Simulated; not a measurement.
input.yaml

```yaml
crystal:
  lattice:
    - [0.0, 1.514168483, 1.514168483]
    - [1.514168483, 0.0, 1.514168483]
    - [1.514168483, 1.514168483, 0.0]
  atoms:
    - { symbol: Be, position: [0.0, 0.0, 0.0] }
hamiltonian:
  xc: blyp
  pseudopotentials:
    kind: paw
    paw:
      Be: "pseudopotentials/Be.paw"
basis:
  ecutwfc: 420
  fft_grid_basis: typed
kpoints:
  mp_grid: { grid: [19, 19, 19], shift: [0, 0, 0] }
magnetization:
  spin_polarized: false
scf:
  occupations: { method: fermi_dirac, width: 0.1 }
  lower_state_search: "off"
output:
  stress: true
```

Terminal output

```
Engine: dft, aarch64-unknown-linux-gnu
Pseudopotentials: kind: paw
Pseudopotential: Be, paw, valence charge 2, recommended cutoff 420 eV (normal) 
Functional definition: BLYP
  parameter beta = 0.0042
  parameter a = 0.04918
  parameter b = 0.132
  parameter c = 0.2533
  parameter d = 0.349
  exchange = b88_x(beta = beta)
  correlation = lyp_c(a = a, b = b, c = c, d = d)
Crystal: 1 atoms, lattice volume = 6.943 Å³
Basis set: ecut = 420 eV, 137 PW (Γ), exchange–correlation on 30×30×30 points (8 copies of the dense FFT grid, shifted against one another)
Bands: 5, of which v1, the nominal top of the filled ones, is band 1 counted from 1 (0 counted from 0)
Symmetry: 48 space group operations
Space group: Fm-3m (ITA 225), of the structure as read, at distance tolerance 1.9e-5 Å
k-points: 220 of 6859
Non-local potential: Be, projectors of the file, l = 0: 2, l = 1: 2, l = 2: 1
PAW form: soft (Blöchl's): semilocal exchange-correlation on the pseudo side does not see the compensation charge
PAW frozen core: Be, regenerated for the run's functional, and the local potential with it (the file was generated under x = pbe(κ = 0.804, μ = 0.2195149727645171), c = pbe(β = 0.06672455060314922))
PAW one-centre angular grid: Be, 110 points (default); XC on 64 Gauss nodes
Initial density: superposition of atomic densities (neutral atoms: chi_scale 0, normalization atom), corrected by the library's trained network
Initial wavefunctions: pseudopotential atomic-orbital guess
Functional: x = b88, c = lyp
SCF iter   1: F=—  HF=-92.741044 eV  |F-HF|=—  |Δ(HF+E_count)|=         —  Δρ=3.39e-3  dr2=4.72e-4  ethr=1.77e-3  ⟨swp⟩=4.6  Hψ=10141  notcnv=0
SCF iter   2: F=—  HF=-92.741038 eV  |F-HF|=—  |Δ(HF+E_count)|=   6.19e-6  Δρ=1.70e-3  dr2=1.16e-4  ethr=2.36e-5  ⟨swp⟩=1.0  Hψ=2867  notcnv=0
SCF iter   3: F=—  HF=-92.741068 eV  |F-HF|=—  |Δ(HF+E_count)|=   3.08e-5  Δρ=7.48e-5  dr2=1.68e-7  ethr=5.80e-6  ⟨swp⟩=2.0  Hψ=1329  notcnv=0
SCF iter   4: F=—  HF=-92.741057 eV  |F-HF|=—  |Δ(HF+E_count)|=   1.15e-5  Δρ=7.11e-6  dr2=1.35e-9  ethr=8.39e-9  ⟨swp⟩=2.0  Hψ=1332  notcnv=0
iter 5 did not close the SCF: its close was put off for the readings that it lacked (scf_convergence_deferred on its scf_iter line)
SCF iter   5: F=-92.741057 eV  HF=-92.741057 eV  |F-HF|=1.22e-11  |Δ(HF+E_count)|=   4.26e-9  Δρ=3.25e-7  dr2=1.90e-12  ethr=6.77e-11  ⟨swp⟩=2.0  Hψ=1348  notcnv=0
SCF iter   6: F=-92.741057 eV  HF=-92.741057 eV  |F-HF|=7.11e-14  |Δ(HF+E_count)|=  1.40e-11  Δρ=2.64e-8  dr2=1.57e-14  ethr=1.00e-12  ⟨swp⟩=1.0  Hψ=2877  notcnv=0
SCF 1 converged in 6 iterations: F = -92.741057 eV  dr2 = 1.57e-14
SCF converged after 6 iterations
Free energy (F): -92.741057 eV
Harris-Foulkes:  -92.741057 eV  (|F-HF|=7.11e-14)
Internal energy: -92.739190 eV  (E = F + TS)
E sigma→0 (E₀):  -92.740124 eV
Entropy (-TS):   -0.001867 eV (-1.867 meV/atom)
Fermi energy:    10.473762 eV
--- Per-component energies (eV) ---
  E_band       = 8.904646
  E_kinetic    = 23.122265
  E_local      = 3.052637  (includes V_loc(G=0)·N_el)
  E_nonlocal   = 4.924158
  E_hartree    = 0.026291
  E_xc         = -19.499330
  E_vxc        = -20.498441  (∫ρ·V_xc dr)
  E_paw        = -60.763390  (= ΣΔE_a)
  E_vpaw       = -1.748552  (= ΣTr[D̂ρ^β])
  E_aug_tail   = -0.000001  (compensation charges beyond the density's cutoff)
  E_ewald      = -43.601745
  E_core_change = -0.000075  (= ΣΔE_core)
  E_smearing   = -0.001867  (= −TS)
  E_closure    = 0.000000  (closes the sum)
  Σ components = -92.741057   (vs F -92.741057, Δ=0.00e0)
--- Stress (GPa, compression-positive) ---
       18.857466       0.000000      -0.000000
        0.000000      18.857466       0.000000
       -0.000000      -0.000000      18.857466
  P = ⅓ Tr σ = 18.8575 GPa (188.575 kbar)
```

Timing: the BLYP equation of state behind this took 0.53 s of wall time on 2 threads (processor not recorded). The program was a development build.
